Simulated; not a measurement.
Notes on CaGaHO

```
Ga H O Ca
1.0
     1.98912    3.44526    0.00000
    -1.98912    3.44526    0.00000
     0.00000    0.00000    4.59987
Ga H O Ca
1 1 1 1
Direct
  0.66670 0.66660 0.56520
  0.66670 0.66660 0.92930
  0.33330 0.33340 0.42430
  0.00000 0.00000 0.00000
```

Level: r2SCAN, no spin polarisation; 500 eV; 10×10×7 Γ-centred mesh; fermi-dirac occupations (width 0.1 eV); the program, fixed geometry.

**Formation energy.** -0.60 eV an atom against the elements' usual phases (free molecules for gases, crystals otherwise, with no correction for O₂ or N₂), so it is bound against them; other compounds may still compete. Relaxing would lower it.
**Forces.** The largest is on Ga1: 3.17 eV/Å, components (0.00, 0.00, -3.17). It makes 180° with the line to a nearest neighbour, H2 at 1.67 Å, pointing away from it.
**Electronic structure.** Counting bands on this mesh leaves a gap of 0.17 eV, but it is narrow, so a finer mesh and a narrower smearing would have to settle it.
**Contacts.** Ga–H at 1.67 Å: least valence density 0.62 e/Å³ and ELF 0.53 there. Ca–H at 2.32 Å: least valence density 0.15 e/Å³ and ELF 0.07 there. O–Ga at 2.39 Å: least valence density 0.28 e/Å³ and ELF 0.23 there. These are pseudo-fields; inside the PAW spheres they differ from the all-electron ones.
**Charges.** Bader charges in e: Ca +1.44, Ga +0.53, H -0.63, O -1.33. In the mean Ca gives up most and O takes most.
**Stress.** The pressure is -6.0 GPa (compression positive), so with the atoms held at these fractions the cell would first shrink; the forces are large, so a full relaxation may end otherwise. The principal stresses -6.9, -6.9, -4.2 GPa differ, so its shape would change too.

Origin: a known structure type with other elements, at an estimated volume, so it need not be a known compound. Caveats: atoms or cell far from equilibrium; the gap is not wide against the smearing.

The run behind this (4 atoms in its input) took 38 s (wall time) on one thread (processor not recorded). The program was a development build.
